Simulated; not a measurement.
input.yaml

```yaml
crystal:
  lattice:
    - [4.4891142275, 0.0, 0.0]
    - [0.0, 4.4891142275, 0.0]
    - [0.0, 0.0, 4.4891142275]
  atoms:
    - { symbol: Cr, position: [1.0, 0.0, 1.0] }
    - { symbol: Cr, position: [0.5, 0.5, 0.5] }
    - { symbol: Cr, position: [0.25, 1.0, 0.5] }
    - { symbol: Cr, position: [0.75, 1.0, 0.5] }
    - { symbol: Cr, position: [0.5, 0.25, 0.0] }
    - { symbol: Cr, position: [0.5, 0.75, 1.0] }
    - { symbol: Cr, position: [0.0, 0.5, 0.25] }
    - { symbol: Cr, position: [0.0, 0.5, 0.75] }
hamiltonian:
  xc: pbesol
  pseudopotentials:
    kind: paw
    paw:
      Cr: "pseudopotentials/Cr.paw"
basis:
  ecutwfc: 420
  fft_grid_basis: typed
kpoints:
  mp_grid: { grid: [8, 8, 8], shift: [0, 0, 0] }
magnetization:
  spin_polarized: false
scf:
  occupations: { method: fermi_dirac, width: 0.1 }
output:
  write_density: true
  write_potential: true
  elf: true
  volumetric_format: npy
```

Output

```
Warning: the record states the generating functional pbe (its physics header spells it `PBE`), which answers neither for hamiltonian.xc's functional nor for the pbesol family's — results may be inconsistent (PPs are generated against a specific XC)
Engine: dft, aarch64-unknown-linux-gnu
Pseudopotentials: kind: paw
Pseudopotential: Cr, paw, valence charge 14, recommended cutoff 420 eV (normal) 
Functional definition: PBEsol
  exchange = pbesol_x
  correlation = pbesol_c
Crystal: 8 atoms, lattice volume = 90.465 Å³
Basis set: ecut = 420 eV, 1791 PW (Γ)
Bands: 68, of which v1, the nominal top of the filled ones, is band 56 counted from 1 (55 counted from 0)
Symmetry: 48 space group operations
Space group: Pm-3n (ITA 223), of the structure as read, at distance tolerance 4.5e-5 Å
k-points: 35 of 512
Non-local potential: Cr, projectors of the file, l = 0: 3, l = 1: 2, l = 2: 3, l = 3: 1
PAW form: soft (Blöchl's): semilocal exchange-correlation on the pseudo side does not see the compensation charge
PAW frozen core: Cr, regenerated for the run's functional, and the local potential with it (the file was generated under x = pbe(κ = 0.804, μ = 0.2195149727645171), c = pbe(β = 0.06672455060314922))
PAW one-centre angular grid: Cr, 590 points (default); XC on 64 Gauss nodes
Initial density: superposition of atomic densities (neutral atoms: chi_scale 0, normalization atom), corrected by the library's trained network
Initial wavefunctions: pseudopotential atomic-orbital guess
Functional: x = pbesol(κ = 0.804, μ = 0.12345679012345678), c = pbesol(β = 0.046)
SCF iter   1: F=—  HF=-26793.128604 eV  |F-HF|=—  |Δ(HF+E_count)|=         —  Δρ=1.44e-2  dr2=1.25e-1  ethr=1.77e-3  ⟨swp⟩=4.7  Hψ=7593  notcnv=0
SCF iter   2: F=—  HF=-26793.099395 eV  |F-HF|=—  |Δ(HF+E_count)|=   2.92e-2  Δρ=3.50e-3  dr2=5.48e-3  ethr=1.12e-4  ⟨swp⟩=2.0  Hψ=3960  notcnv=0
SCF iter   3: F=—  HF=-26793.098329 eV  |F-HF|=—  |Δ(HF+E_count)|=   1.07e-3  Δρ=1.48e-3  dr2=8.17e-4  ethr=4.89e-6  ⟨swp⟩=1.5  Hψ=2575  notcnv=0
SCF iter   4: F=—  HF=-26793.098180 eV  |F-HF|=—  |Δ(HF+E_count)|=   1.50e-4  Δρ=2.68e-4  dr2=3.61e-5  ethr=7.30e-7  ⟨swp⟩=2.0  Hψ=3186  notcnv=0
SCF iter   5: F=—  HF=-26793.098195 eV  |F-HF|=—  |Δ(HF+E_count)|=   1.58e-5  Δρ=7.61e-5  dr2=6.17e-6  ethr=3.22e-8  ⟨swp⟩=2.0  Hψ=3194  notcnv=0
SCF iter   6: F=—  HF=-26793.098195 eV  |F-HF|=—  |Δ(HF+E_count)|=   4.28e-7  Δρ=2.37e-5  dr2=4.11e-7  ethr=5.51e-9  ⟨swp⟩=2.0  Hψ=2881  notcnv=0
SCF iter   7: F=-26793.098195 eV  HF=-26793.098195 eV  |F-HF|=1.35e-8  |Δ(HF+E_count)|=   3.19e-8  Δρ=6.93e-6  dr2=2.39e-8  ethr=8.93e-11  ⟨swp⟩=2.3  Hψ=4635  notcnv=0
SCF 1 converged in 7 iterations: F = -26793.098195 eV  dr2 = 2.39e-8
SCF converged after 7 iterations
Free energy (F): -26793.098195 eV
Harris-Foulkes:  -26793.098195 eV  (|F-HF|=1.35e-8)
Internal energy: -26792.918509 eV  (E = F + TS)
E sigma→0 (E₀):  -26793.008352 eV
Entropy (-TS):   -0.179686 eV (-22.461 meV/atom)
Fermi energy:    19.598095 eV
--- Per-component energies (eV) ---
  E_band       = -1110.839734
  E_kinetic    = 2754.852640
  E_local      = -9321.947113  (includes V_loc(G=0)·N_el)
  E_nonlocal   = 642.446136
  E_hartree    = 4078.480691
  E_xc         = -1116.268048
  E_vxc        = -1430.509575  (∫ρ·V_xc dr)
  E_paw        = -9337.710813  (= ΣΔE_a)
  E_vpaw       = -1912.661312  (= ΣTr[D̂ρ^β])
  E_aug_tail   = 0.002881  (compensation charges beyond the density's cutoff)
  E_ewald      = -14494.054880
  E_core_change = 1.279996  (= ΣΔE_core)
  E_smearing   = -0.179686  (= −TS)
  E_closure    = 0.000000  (closes the sum)
  Σ components = -26793.098195   (vs F -26793.098195, Δ=0.00e0)
--- Band table (eV; the first three rows and the last of 35) ---
  k-point 0: bands = ["-51.9053", "-51.7850", "-51.7850", "-51.5683", "-51.5683", "-51.5683", "-51.5275", "-51.4832", "-23.9456", "-23.9456", "-23.8188", "-23.5953", "-23.5953", "-23.5953", "-23.3181", "-23.3181", "-23.3181", "-23.1147", "-23.1147", "-23.1147", "-23.0279", "-23.0279", "-23.0279", "-22.8178", "-22.8178", "-22.8178", "-22.8123", "-22.8123", "-22.8123", "-22.5021", "-22.5021", "-22.5021", "11.8108", "15.4742", "15.4742", "16.2417", "16.2800", "16.2800", "16.2800", "16.9025", "16.9086", "16.9086", "16.9086", "17.3573", "17.3573", "17.3573", "17.6522", "18.0256", "18.0256", "18.2270", "18.2270", "18.2270", "18.5135", "18.5135", "19.2757", "19.2757", "19.2757", "20.4664", "20.4664", "20.4664", "20.5465", "20.5465", "20.5465", "20.7971", "20.7971", "21.1713", "21.1713", "21.8089"]
  k-point 1: bands = ["-51.8985", "-51.7873", "-51.7789", "-51.5814", "-51.5683", "-51.5683", "-51.5235", "-51.4851", "-23.9497", "-23.9198", "-23.8032", "-23.5913", "-23.5913", "-23.5673", "-23.3348", "-23.3348", "-23.2956", "-23.1114", "-23.1011", "-23.1011", "-23.0389", "-23.0389", "-23.0312", "-22.8406", "-22.8294", "-22.8107", "-22.8107", "-22.8081", "-22.8081", "-22.5564", "-22.5030", "-22.5030", "11.9498", "15.3773", "15.5779", "15.8856", "16.2582", "16.2582", "16.7167", "16.8634", "16.8785", "16.8785", "16.9259", "17.1678", "17.4057", "17.4057", "17.5932", "17.7553", "18.2174", "18.2174", "18.2622", "18.3719", "18.5422", "18.5477", "19.2854", "19.2854", "19.3798", "20.1307", "20.4309", "20.4309", "20.4568", "20.6565", "20.6565", "20.8008", "21.1026", "21.1295", "21.2347", "21.8437"]
  k-point 2: bands = ["-51.8800", "-51.7948", "-51.7608", "-51.6121", "-51.5683", "-51.5683", "-51.5175", "-51.4906", "-23.9563", "-23.9052", "-23.6970", "-23.5817", "-23.5817", "-23.4880", "-23.3663", "-23.3663", "-23.2404", "-23.1021", "-23.0905", "-23.0905", "-23.0496", "-23.0496", "-23.0407", "-22.9189", "-22.8635", "-22.8012", "-22.8012", "-22.7924", "-22.7924", "-22.7079", "-22.5054", "-22.5054", "12.3545", "15.1508", "15.5174", "15.7698", "16.2171", "16.2171", "16.6323", "16.7791", "16.7791", "16.9418", "16.9767", "17.1759", "17.4573", "17.5056", "17.5056", "17.7294", "18.3320", "18.3320", "18.3752", "18.5608", "18.6319", "18.6933", "19.2111", "19.2111", "19.6399", "19.6713", "20.2916", "20.2916", "20.4340", "20.8494", "20.9129", "20.9129", "20.9572", "21.0091", "21.6945", "21.8274"]
  k-point 34: bands = ["-51.6906", "-51.6906", "-51.6906", "-51.6906", "-51.6906", "-51.6906", "-51.5280", "-51.5280", "-23.4267", "-23.4267", "-23.4267", "-23.4267", "-23.4267", "-23.4267", "-23.3328", "-23.3328", "-23.1045", "-23.1045", "-23.1045", "-23.1045", "-23.1045", "-23.1045", "-23.0747", "-23.0747", "-23.0747", "-23.0747", "-22.8733", "-22.8733", "-22.8733", "-22.8733", "-22.8733", "-22.8733", "15.6493", "15.6493", "15.6493", "15.6493", "15.6493", "15.6493", "16.2062", "16.2062", "17.1688", "17.1688", "17.1688", "17.1688", "17.8818", "17.8818", "17.8818", "17.8818", "17.8818", "17.8818", "18.6398", "18.6398", "18.6398", "18.6398", "18.6398", "18.6398", "20.3727", "20.3727", "20.3727", "20.3727", "20.3727", "20.3727", "21.4541", "21.4541", "21.4541", "21.4541", "21.4541", "21.4541"]
```

Command:

```sh
dft run input.yaml --threads 4 --pin off --max-ram 8192MiB --backend cpu --events-out ev --progress --plain --runs-dir out
```

On 4 threads of Arm Neoverse V1 (shared host) this took about 3.6 s of wall time and 13 s of CPU time, with 0.52 GiB at the peak.
